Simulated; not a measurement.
Theory: DFT PBE, scalar-relativistic, plane waves, PAW. Settings: cutoff 420 eV, Γ-centred meshes spaced at most about 0.3 Å⁻¹ (2π included), Gaussian smearing. No spin polarisation.

The zero of energy is the elements' standard structures at the same level (N₂ as a molecule); no fitted shifts are applied.

These are static total energies at zero pressure. Kohn–Sham gaps at this level usually fall short of measured ones.

The competitors are the elements and 8 reference phases of this chemical system (from databases or known types: Al2GaN3, Al3Ga, Al3GaN4, AlGa3, AlGa3N4, AlGaN2, AlN, GaN), relaxed at the same level; other known phases may be missing.

**Question.** Suggest a crystal containing Al, Ga and N that lies within 0.1 eV/atom of the hull of database phases or under it, with a gap near 2.1 eV.

**Answer.** AlGa₂N₃, space group P3m1 (No. 156), at -0.735 eV/atom against the elements, with a gap of 2.14 eV on its mesh. Around Al lie 4 N at 1.90–1.93 Å; around Ga on its first site lie 4 N at 1.96–1.98 Å; Ga on its second site has 4 N at 1.96–1.97 Å; around N on its first site lie 4 Ga at 1.96–1.97 Å; 2 more sites not described.

```
Al Ga N
1.0
     3.18200    0.00000    0.00000
    -1.59100    2.75570    0.00000
     0.00000    0.00000    7.79524
Al Ga N
1 2 3
Direct
  0.00000 0.00000 0.33308
  0.33333 0.66667 0.00276
  0.66667 0.33333 0.66407
  0.66667 0.33333 0.91632
  0.00000 0.00000 0.57679
  0.33333 0.66667 0.25698
```

The lowest competing mixture:

```tsv
phase	space group	source	share of atoms	ΔE_f (eV/atom)
AlN	P6_3mc (No. 186)	COD	0.3333	-1.368
GaN	P6_3mc (No. 186)	Materials Project	0.6667	-0.443
```

The candidate lies 16 meV/atom above it (17 meV/atom from unrounded values). The candidate matches no cell in the subsets of the Crystallography Open Database and the Materials Project at hand. That margin is within the range where metastable phases are often made. Checks: no imaginary mode on a 3×3×1 q mesh. Other answers may fit too; this one was computed.
